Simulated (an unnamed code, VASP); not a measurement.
Given: the input of a run of VASP 6.6.1 on Ta2S.

The input INCAR:

```
ALGO = Normal
EDIFF = 1E-6
EDIFFG = -0.01
ENCUT = 600
GGA_COMPAT = False
IBRION = 2
ISIF = 3
ISMEAR = -1
LASPH = True
LCHARG = False
LMAXMIX = 4
LORBIT = 11
LREAL = False
LSORBIT = True
LWAVE = False
MAGMOM = 0 0 0 0 0 0 0 0 0
NELM = 100
NSW = 40
PREC = Accurate
SIGMA = 0.05
```

File KPOINTS:

```
k-points
0
Gamma
  7 7 3
```

Contents of POSCAR:

```
Ta2S
1.0
    2.8048100000      0.0000000000      0.0000000000
    0.0000000000      2.8048100000      0.0000000000
    0.0000000000      0.0000000000      7.5337200000
Ta S
2 1
Direct
    0.5000000000      0.5000000000      0.1859300000
    0.5000000000      0.5000000000      0.8140700000
    0.5000000000      0.5000000000      0.5000000000
```

Potentials or basis: VASP PAW LDA potentials, release 64 (Ta_pv, S).

Launch:

```console
$ cat potpaw_LDA.64/Ta_pv/POTCAR potpaw_LDA.64/S/POTCAR > POTCAR
$ mpirun -np 1 vasp_ncl > vasp.out
```

Task: Set up the same calculation for the unnamed code. Potentials there: unnamed-code PAW.

Result: As run (the cutoff follows the program's own potentials):

The input input.yaml:

```yaml
crystal:
  lattice:
    - [2.80481, 0.0, 0.0]
    - [0.0, 2.80481, 0.0]
    - [0.0, 0.0, 7.53372]
  atoms:
    - { symbol: Ta, position: [0.5, 0.5, 0.18593] }
    - { symbol: Ta, position: [0.5, 0.5, 0.81407] }
    - { symbol: S, position: [0.5, 0.5, 0.5] }
hamiltonian:
  xc: lda
  pseudopotentials: { kind: paw_fr }
magnetization:
  noncollinear: true
  spin_orbit: true
kpoints:
  mp_grid: { grid: [7, 7, 3] }
scf:
  occupations: { method: fermi_dirac, width: 0.05 }
output:
  forces: true
  stress: true
  eigenvalues: true
relax:
  f_tol: 0.01
  max_steps: 40
  cell: { stress_tol: 0.05 }
```

Potentials or basis: unnamed-code PAW.

Run with:

```sh
$ dft run input.yaml --threads 2 --pin off --max-ram 5632MiB --backend cpu --events-out ev --progress --plain --runs-dir out
```

Both were run:

|  | VASP | unnamed code | unnamed code less VASP |
| --- | --- | --- | --- |
| gap on the k mesh at the Fermi level, each at its own relaxed structure (eV) | none | none | - |
| relaxed volume (Å³/atom) | 18.42 | 18.37 | -0.054 |
| relaxed cell length with the largest relative difference (Å) | 7.422 | 7.412 | -0.0106 |
| energy change over the relaxation (meV/atom) | -37 | -40 | -2.8 |

A gap of «none» marks a metal or a gap that the smearing closes. The two sets of potentials don't hold the same shells in valence.

Caveats: the plane-wave basis is chosen anew once the cell has moved, so the energies of steps on either side of that aren't comparable (unnamed code); the PAW data sets come from PBE, with cores solved anew for the run's functional, which leaves a small shift of forces and pressure (unnamed code).

Time and hardware:

- unnamed code: 26 s of wall time on 2 threads of an Arm Neoverse V2, started by `dft run input.yaml --threads 2 --pin off --max-ram 5632MiB --backend cpu --events-out ev --progress --plain --runs-dir out`.

Each time is that of a single run on a host shared with other jobs, which can slow it. The unnamed code's time covers its whole relaxation, of 7 steps. The unnamed code was a development build. These times show the scale of the cost.
